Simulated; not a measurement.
SnH8N2Cl6: Core-electron binding energies

Cell: a COD entry, ions relaxed with PBE at fixed cell; a hole's nearest image is 7.1 Å away.

Space group Fm-3m (No. 225); a = 10.0640 Å.

```csv
site,Wyckoff,site symmetry,x,y,z
Sn1,4a,m-3m,0.0000,0.0000,0.0000
H2,32f,.3m,0.3092,0.3092,0.3092
N10,8c,-43m,0.2500,0.2500,0.2500
Cl12,24e,4m.m,0.5000,0.2449,0.5000
```

One atom of each set is listed; the run and its k-mesh use a cell of 17 atoms with edges of 7.12, 7.12, 7.12 Å.

The numbers come from a DFT calculation (PBE, plane waves and PAW, scalar-relativistic, 420 eV cutoff, Γ-centred 4×4×4 k-points, fixed occupations).

Each value is a total-energy difference between the cell with one core hole and the ground state (ΔSCF), counted from the top of the valence band. The cell with the hole is spin-polarised, as the shell with the hole is left with one unpaired spin. The periodic images are corrected with the calculated ε∞ = 3.05.

Task: Give the Sn 3d, N 1s, Cl 2p lines of each distinct site.

Result: 

```json
{"line": "Sn 3d", "atom": "1", "first shell": "6 Cl at 2.46 Å", "E_B (eV)": "484.9", "j = l + ½ / j = l − ½ (eV)": "481.6 / 490.0"}
{"line": "N 1s", "atom": "10", "first shell": "4 H at 1.03 Å", "E_B (eV)": "399.8", "j = l + ½ / j = l − ½ (eV)": "–"}
{"line": "Cl 2p", "atom": "12", "first shell": "1 Sn at 2.46 Å", "E_B (eV)": "196.9", "j = l + ½ / j = l − ½ (eV)": "196.3 / 198.0"}
```

For p, d and f shells E_B is the weighted mean of the two lines, whose splitting comes from the free atom's Dirac orbitals.

The program doubts some values: the cell is too small to check the potential alignment. Absolute PBE values can be off by an eV or more, and the 3d and 4f lines of heavy atoms by several eV. Multiplets, satellites and widths aren't calculated.

The run behind this (17 atoms in its input) took 1.8 min of wall time on one thread of Arm Neoverse V1. Launch command: `dft run input.yaml --threads 1 --pin off --max-ram 3072MiB --backend cpu --events-out ev --progress --plain --runs-dir out`. The host was shared, so the time is rough. The program was a development build.
